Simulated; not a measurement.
**GdBr3 in the ReO3-type structure**

Computed with an electronic-structure code (plane waves, PAW, 420 eV cutoff): PBE+U (U_eff = 6 eV on Gd 4f), scalar-relativistic, collinear spin, 4×4×4 k-mesh, Gaussian smearing of 0.05 eV. The datasets are the program's generated set soft_2.

```yaml
crystal:
  lattice:
    - [5.66159, 0.00000, 0.00000]
    - [0.00000, 5.66159, 0.00000]
    - [0.00000, 0.00000, 5.66159]
  atoms:
    - { symbol: Gd, position: [0.00000, 0.00000, 0.00000] }
    - { symbol: Br, position: [0.50000, 0.00000, 0.00000] }
    - { symbol: Br, position: [0.00000, 0.00000, 0.50000] }
    - { symbol: Br, position: [0.00000, 0.50000, 0.00000] }
```

The start was a prototype's sites filled with these elements. The Crystallography Open Database lists the compound in space group C2/m, so this is a trial structure. The ideal cubic cell shuts out tilts of the octahedra, which such structures often take.

Magnetic state: ferromagnetic, site spin moments Gd 6.99 μB.

The cell is relaxed to zero pressure at this level.

The cell has space group Pm-3m (read at 0.01 Å). In it the stress is 0.01, 0.01, 0.01, 0.00, 0.00, 0.00 GPa and the largest force component 0.000 eV/Å. Each change below starts from this cell, without further relaxation. Stress is in GPa, positive in compression, in the order xx, yy, zz, yz, xz, xy; energies are counted from the cell above.

What happens when atom 3 (Br) is moved by 0.20 Å along x?

The energy changes by 7.9 meV per cell, and the force on it along the shift is -0.082 eV/Å (−F/u = 0.41 eV/Å²). Stress: 0.02, 0.00, -0.12, 0.00, 0.00, 0.00. The gap on the mesh goes from 2.92 eV to 2.90 eV.
```
atom  Fx (eV/Å)     Fy     Fz
 Gd1     -0.047  0.000  0.000
 Br2      0.149  0.000  0.000
 Br3     -0.082  0.000  0.000
 Br4     -0.019  0.000  0.000
```
In a harmonic crystal the energy would rise by −½F·u = ½ × 0.41 × 0.20² eV = 8.2 meV, close to the run's value; the rest is anharmonic or numerical.

What stress follows from an engineering strain of 1 % in yy, atoms carried along?

-0.04, -0.69, -0.04, 0.00, 0.00, 0.00 GPa; the energy changes by 3.9 meV per cell. The gap on the mesh goes from 2.92 eV to 2.88 eV.
The change of the stress over the strain gives a clamped-atom stiffness of about 70 GPa for this component, a secant value that lies under the elastic constant in tension and over it in compression, by several per cent for each per cent of strain.
In a harmonic crystal the energy would rise by V(½Cε² − σ₀ε), with σ₀ the stress of the unstrained cell, = 3.9 meV, which matches.

All atoms and the cell are disturbed at random:
```xyz
4
Lattice="5.6399 0.0049 -0.0175 0.0049 5.7014 0.0114 -0.0175 0.0114 5.7181" Properties=species:S:1:pos:R:3 pbc="T T T"
Gd   -0.0520   -0.0128    0.0015
Br    2.8627    0.0161   -0.0037
Br   -0.0220   -0.0072    2.8588
Br    0.0250    2.8627   -0.0007
```
Give the energy change, the stress and the forces.

24.4 meV per cell; stress 0.53, -0.51, -0.70, -0.02, 0.04, -0.02 GPa. The gap on the mesh goes from 2.92 eV to 2.90 eV.
```tsv
atom	Fx (eV/Å)	Fy	Fz
Gd1	0.333	0.056	-0.005
Br2	-0.408	0.010	-0.002
Br3	0.043	0.015	0.005
Br4	0.032	-0.081	0.002
```

These numbers lack spin–orbit coupling. The run wasn't fully tested for a lower electronic state. The program warned that the potential is rough where the density is thin (voids or gaps), so long spacings are poorly fixed. Site moments are of spin, integrated over atomic spheres. The moments were started parallel, and the real magnetic order may be another.

Timing: 4 timed runs behind this (inputs of 4 atoms) needed 14 to 40 s of wall time each, on 2 threads of Arm Neoverse V2. Launch command: `dft run input.yaml --threads 2 --pin off --max-ram 2662MiB --backend cpu --events-out ev --progress --plain --runs-dir out`. The hosts were shared, and the program was a development build.
